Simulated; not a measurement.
Theory: DFT PBE, scalar-relativistic, plane waves, PAW. All cells share a 420 eV cutoff and Γ-centred k meshes spaced at most about 0.3 Å⁻¹ (about 0.25 or finer for metals, 2π included). No spin polarisation.

Temperature and zero-point effects are left out.

Compare these two cells of Li4Si, each relaxed at this level.

A.

Space group R-3m:H (No. 166). a = 4.455 Å, b = 4.455 Å, c = 13.156 Å, α = 90.00°, β = 90.00°, γ = 120.00°
```
atom  site  symmetry       x       y       z
  Li    6c        3m  0.0000  0.0000  0.8868
  Li    6c        3m  0.0000  0.0000  0.7013
  Si    3b       -3m  0.6667  0.3333  0.8333
```

B.

Space group Pmmn:1 (No. 59). a = 4.521 Å, b = 8.130 Å, c = 5.090 Å, α = 90.00°, β = 90.00°, γ = 90.00°
| atom | site | symmetry | x | y | z |
| --- | --- | --- | --- | --- | --- |
| Li | 4e | m.. | 0.5000 | 0.3131 | 0.1397 |
| Li | 2b | mm2 | 0.5000 | 0.0000 | 0.5539 |
| Li | 2a | mm2 | 0.0000 | 0.0000 | 0.2664 |
| Si | 2b | mm2 | 0.5000 | 0.0000 | 0.0429 |

Question: Which is lower in energy, and by how much?

Answer: A is lower, by 100 meV/atom. A has space group R-3m (No. 166), 15.1 Å³/atom and no gap on its mesh; B has space group Pmmn (No. 59), 18.7 Å³/atom and no gap. Counting Li atoms around Si (those within 1.25 times the shortest such distance or 1.15 times the sum of covalent radii; a plus sign parts nearer from farther groups), A has Si 8+6 and B has Si 6+4. The denser one is the lower, and pressure would at first widen the difference. Both come from invented guesses.

Cells relaxed within their symmetry can be saddle points.
